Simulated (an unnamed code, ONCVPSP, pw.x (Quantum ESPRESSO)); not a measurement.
**From atom to crystal: ONCV potential for Al**

- Element: aluminium (Al)
- Generator: ONCVPSP 4.0.1.1 (patched build)
- Type: optimised norm-conserving Vanderbilt (ONCV)
- Functional: PBE
- Relativity: scalar-relativistic
- Frozen core: [Ne]
- Valence charge: 3
- Reference configuration: 3s2 3p1
- Partial waves: 3s: rc 2.25 bohr, ncon 5, nbas 8, qcut 2.7 1/bohr, 2 projectors, debl 2.5 Ha; 3p: rc 2.25 bohr, ncon 4, nbas 7, qcut 4.4 1/bohr, local; d scattering state at 0.06 Ha: rc 2.50 bohr, ncon 5, nbas 9, qcut 4.1 1/bohr, 2 projectors, debl 0.3 Ha
- Local potential: the p channel
- Core correction: Teter function, fcfact 3.25, rcfact 1.7

Atomic tests: cutoffs needed: 11 Ha and 28 Ha (the cutoffs (Ha) at which the residual kinetic energy of the hardest occupied pseudo-wave falls to 1 and 0.1 mHa per electron) The cutoffs count occupied waves only; projector 2 of the s channel, the hardest unoccupied one, needs 29 Ha at the loose tolerance.; ghost test: no bound ghost flagged; no localised positive-energy state flagged; largest excitation error: -98 meV (all-electron minus pseudo) for 3s1 3p0, out of 4 test configurations.

Crystal test: sc Al in pw.x 7.5, no spin, 12³ k-points, Fermi–Dirac smearing 0.01 Ry, cutoffs 65/260 Ry. The reference is all-electron LAPW (unnamed code) with the same functional, mesh and smearing; V0 and B0 come from Birch–Murnaghan fits to the pressures at five volumes. Errors are pseudo minus all-electron; Δ is the rms difference of the E(V) curves that follow from these fits, minima aligned, over ±6 % about the mean V0. Mesh and smearing are coarse, so the numbers serve the comparison and aren't converged zero-temperature values; the lattice is a test structure that the element need not adopt.

```tsv
V (Å³/atom)	P all-electron (GPa)	P pseudo (GPa)
19.082	3.51	2.64
19.584	1.78	0.90
20.086	0.26	-0.62
20.588	-1.07	-1.95
21.090	-2.24	-3.10
```

All-electron: a0 = 2.722 Å (V0 = 20.18 Å³/atom), B0 = 55.7 GPa.

Pseudopotential: mean pressure error (GPa): -0.87; a0 (Å): 2.709; a0 error (%): -0.51; B0 error (%): +6.8; Δ (meV/atom): 3.8. This is a poor potential for the solid.

**Question.** At the middle volume, how do free energy and pressure move when the wave cutoff is lowered (ecutrho kept at four times it)?

**Answer.**

| cutoff (Ry) | shift of F (meV/atom) | shift of P (GPa) |
| --- | --- | --- |
| 29 | +27.8 | +0.01 |
| 39 | +22.9 | -0.23 |
| 52 | +6.0 | -0.23 |

Input at the middle volume:

```
&control
  calculation='scf', prefix='x', pseudo_dir='./', outdir='./tmp', tstress=.true., disk_io='low'
/
&system
  ibrav=0, nat=1, ntyp=1, ecutwfc=65, ecutrho=260, nbnd=8,
  occupations='smearing', smearing='fd', degauss=0.01
/
&electrons
  conv_thr=1e-09, mixing_beta=0.4, electron_maxstep=70
/
ATOMIC_SPECIES
Al 1.0 Al.UPF
CELL_PARAMETERS angstrom
  2.71830272 0.00000000 0.00000000
  0.00000000 2.71830272 0.00000000
  0.00000000 0.00000000 2.71830272
ATOMIC_POSITIONS crystal
Al 0.0000 0.0000 0.0000
K_POINTS automatic
12 12 12 0 0 0
```

```bash
pw.x < Al.scf.in > Al.scf.out
```

Lines of the output:

```
Message from routine setup:
     using ibrav=0 with symmetry is DISCOURAGED, use correct ibrav instead
     lattice parameter (alat)  =       5.1368  a.u.
     unit-cell volume          =     135.5470 (a.u.)^3
     number of electrons       =         3.00
     number of Kohn-Sham states=            8
     kinetic-energy cutoff     =      65.0000  Ry
     charge density cutoff     =     260.0000  Ry
     scf convergence threshold =      1.0E-09
     Exchange-correlation= PBE
     number of k points=    84  Fermi-Dirac smearing, width (Ry)=  0.0100
     iteration #  1     ecut=    65.00 Ry     beta= 0.40
     total energy              =      -4.76894525 Ry
     estimated scf accuracy    <       0.00339411 Ry
     iteration #  2     ecut=    65.00 Ry     beta= 0.40
     total energy              =      -4.76869720 Ry
     estimated scf accuracy    <       0.00107498 Ry
     iteration #  3     ecut=    65.00 Ry     beta= 0.40
     total energy              =      -4.76875557 Ry
     estimated scf accuracy    <       0.00001169 Ry
     iteration #  4     ecut=    65.00 Ry     beta= 0.40
     total energy              =      -4.76875672 Ry
     estimated scf accuracy    <       0.00000002 Ry
     iteration #  5     ecut=    65.00 Ry     beta= 0.40
     total energy              =      -4.76875677 Ry
     estimated scf accuracy    <          2.5E-09 Ry
     iteration #  6     ecut=    65.00 Ry     beta= 0.40
     the Fermi energy is     5.5882 ev
!    total energy              =      -4.76875677 Ry
     estimated scf accuracy    <          2.5E-10 Ry
     smearing contrib. (-TS)   =      -0.00230427 Ry
     The total energy is F=E-TS. E is the sum of the following terms:
     one-electron contribution =       2.49032210 Ry
     hartree contribution      =       0.03096024 Ry
     xc contribution           =      -2.31665550 Ry
     ewald contribution        =      -4.97107934 Ry
     convergence has been achieved in   6 iterations
          total   stress  (Ry/bohr**3)                   (kbar)     P=       -6.21
```

The run at the middle volume (84 k-points, 6 iterations) took about 14 s on one core of a shared host (Neoverse-N1, 64 threads, 124 GiB, load 54).
